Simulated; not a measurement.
The calculation used DFT PBE, scalar-relativistic, plane waves, PAW. All cells share a 420 eV cutoff and Γ-centred k meshes spaced at most about 0.3 Å⁻¹ (about 0.25 or finer for metals, 2π included). No spin polarisation.

Temperature and zero-point effects are left out.

Problem. Order these relaxed structures of Be2CdS3 by energy, lowest first, with the energy over the lowest of them.
A.

Space group P1 (No. 1). a = 3.599 Å, b = 3.599 Å, c = 20.252 Å, α = 90.25°, β = 93.10°, γ = 90.00°
```csv
atom,site,symmetry,x,y,z
Be,1a,1,0.4683,0.0922,0.2448
Be,1a,1,0.3161,0.0665,0.7633
Be,1a,1,0.9684,0.5923,0.2447
Be,1a,1,0.8160,0.5666,0.7633
Cd,1a,1,0.8874,0.0751,0.9984
Cd,1a,1,0.5423,0.6075,0.4808
S,1a,1,0.3887,0.5753,0.0026
S,1a,1,0.0438,0.1075,0.4858
S,1a,1,0.9506,0.0908,0.1868
S,1a,1,0.2983,0.5649,0.7052
S,1a,1,0.4861,0.5938,0.3029
S,1a,1,0.8340,0.0678,0.8215
```

B.

Space group Imm2 (No. 44). a = 3.616 Å, b = 11.008 Å, c = 5.299 Å, α = 90.00°, β = 90.00°, γ = 90.00°
```json
{"atom": "Be", "site": "4d", "symmetry": "m..", "x": "0.5000", "y": "0.1722", "z": "0.5016"}
{"atom": "Cd", "site": "2a", "symmetry": "mm2", "x": "0.0000", "y": "0.0000", "z": "0.0090"}
{"atom": "S", "site": "4d", "symmetry": "m..", "x": "0.5000", "y": "0.3103", "z": "0.7811"}
{"atom": "S", "site": "2b", "symmetry": "mm2", "x": "0.5000", "y": "0.0000", "z": "0.6757"}
```

Solution. B (0 meV/atom), A (194 meV/atom). Counting S atoms around Be and Cd (those within 1.25 times the shortest such distance or 1.15 times the sum of covalent radii): B has Be 4, Cd 4; A has Be 4, Cd 4. Origin: A, invented, then shaken at random and relaxed again; B, invented. The lowest form computed isn't among them: it has Be and Cd ordered on wurtzite sites, space group Cmc2_1 (No. 36), 17.5 Å³/atom and lies 21 meV/atom below the best shown.

No dispersion correction is applied, so the spacing and binding between layers, chains or molecules are poorly described (P1), and this can change margins and order among such cells. Cells relaxed within their symmetry can be saddle points. Some types were kept out of the candidates beforehand, so the set may lack a known form.
